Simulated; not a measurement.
Computed with DFT PBE, scalar-relativistic, plane waves, PAW. Each cell gets a short relaxation within its symmetry: 420 eV, a coarse mesh through Γ, smearing of 0.2 eV, at most 16 steps to 0.08 eV/Å and 0.8 GPa. Magnetic atoms start with parallel moments. Energies are free energies per atom, good to about 0.1 eV/atom between metallic cells, end volumes are rough, and groups of ends are read at 0.1 Å.

Two unrelaxed guesses for FeRe2Ge2P:

A.

```xyz
6
Lattice="2.3404 1.3512 5.4455 -2.3404 1.3512 5.4455 0.0000 -2.7024 5.4455" Properties=species:S:1:pos:R:3 pbc="T T T"
Fe    0.0000    0.0000    0.0000
Re    0.0000    0.0000   12.1948
Re    0.0000    0.0000    4.1417
Ge    0.0000    0.0000    9.8169
Ge    0.0000    0.0000    6.5196
P     0.0000    0.0000    8.1683
```

B.

```xyz
6
Lattice="4.0606 0.0000 0.0000 0.0000 4.0606 0.0000 0.0000 0.0000 6.7770" Properties=species:S:1:pos:R:3 pbc="T T T"
Fe    2.0303    2.0303    0.0000
Re    2.0303    0.0000    5.6190
Re    0.0000    2.0303    1.1580
Ge    2.0303    0.0000    2.1565
Ge    0.0000    2.0303    4.6205
P     0.0000    0.0000    0.0000
```

Task: Which is lower as given, and which after relaxing?

Result: As given, B is lower by 2.55 eV/atom. Relaxed, B is lower by 0.35 eV/atom, so the order holds. A goes from R-3m at 17.2 Å³/atom to R-3m at 14.0 Å³/atom and gains 2.78 eV/atom. B goes from P-4m2 at 18.6 Å³/atom to P-4m2 at 14.1 Å³/atom and gains 0.58 eV/atom. The closest pair in A goes from Ge–P at 1.65 Å to Fe–Ge at 2.39 Å. The closest pair in B goes from Fe–Re and Re–P at 2.34 Å to Fe–P at 2.32 Å. At the end: counting Ge or P atoms around Fe and Re (for each partner element, those within 1.25 times its shortest distance or 1.15 times the sum of covalent radii, where it is the nearest in units of that sum or under 1.3), A has Fe 6, Re 7 and B has Fe 4, Re 7.

Spin–orbit coupling, which can matter for Re, is left out. Other magnetic orders may lie lower.

Cost: of two of the runs behind this (PBE cell relaxation; inputs of 6 atoms), the shorter took 2.7 min of wall time and the longer 5.9 min, on one thread of Arm Neoverse V2. Launch command: `dft run input.yaml --threads 1 --pin off --max-ram 2560MiB --backend cpu --events-out ev --progress --plain --runs-dir out`. The hosts were shared with other jobs. The program was a development build.
